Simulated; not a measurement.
**Is this Al3InAs4 structure stable?**

The cell was found from a structure generator's guess, not taken from experiment.

The calculation used DFT PBE, scalar-relativistic, plane waves, PAW. Plane waves to 420 eV, an 8×8×4 mesh through Γ for the 8-atom cell and 0.02 eV Gaussian smearing; no spin polarisation.

```
Al In As
1.0
     4.12522    0.00000    0.00000
     0.00000    4.12522    0.00000
     0.00000    0.00000   11.69310
Al In As
3 1 4
Direct
  0.00000 0.00000 0.74083
  0.50000 0.50000 0.50000
  0.00000 0.00000 0.25917
  0.50000 0.50000 0.00000
  0.50000 0.00000 0.62038
  0.00000 0.50000 0.37962
  0.50000 0.00000 0.14072
  0.00000 0.50000 0.85928
```

Energies over the elements count from the elements' standard structures at the same level, with no fitted energy shifts.

Task: These tests were run: energy against the elements; random kick, then relaxation without symmetry; phonons on a 2×2×1 q mesh; elastic tensor. What do they show?

Result:

| test | result |
| --- | --- |
| energy against the elements | −0.414 eV/atom |
| random kick, then relaxation without symmetry | returns |
| phonons on a 2×2×1 q mesh | no imaginary mode on the mesh, but the interpolation dips to 16i cm⁻¹ between its points |
| elastic tensor | least eigenvalue 25 GPa |

It fails none of these tests outright. Whether a mixture of other phases lies lower isn't tested here. Undecided within the accuracy: phonons on a 2×2×1 q mesh.

The reference form of As is held partly by dispersion forces, which this level lacks. The kick test ran on a coarse mesh. The run for the phonons used an 8×8×4 k mesh. The run for the elastic tensor used an 8×8×4 k mesh.

Wall-clock times, where recorded: PBE single point (8 atoms), 2 s; PBE cell relaxation (8 atoms), 17 s; PBE elastic-constant run (8 atoms), 9.5 min; PBE phonon run, 17 min. They ran on 4 threads of Intel Xeon Platinum 8375C (Ice Lake). Launch command: `dft run input.yaml --threads 4 --pin off --max-ram 8192MiB --backend cpu --events-out ev --progress --plain --runs-dir out`. The times give a sense of scale, and aren't a controlled comparison. The hosts were shared with other jobs. The program was a development build.
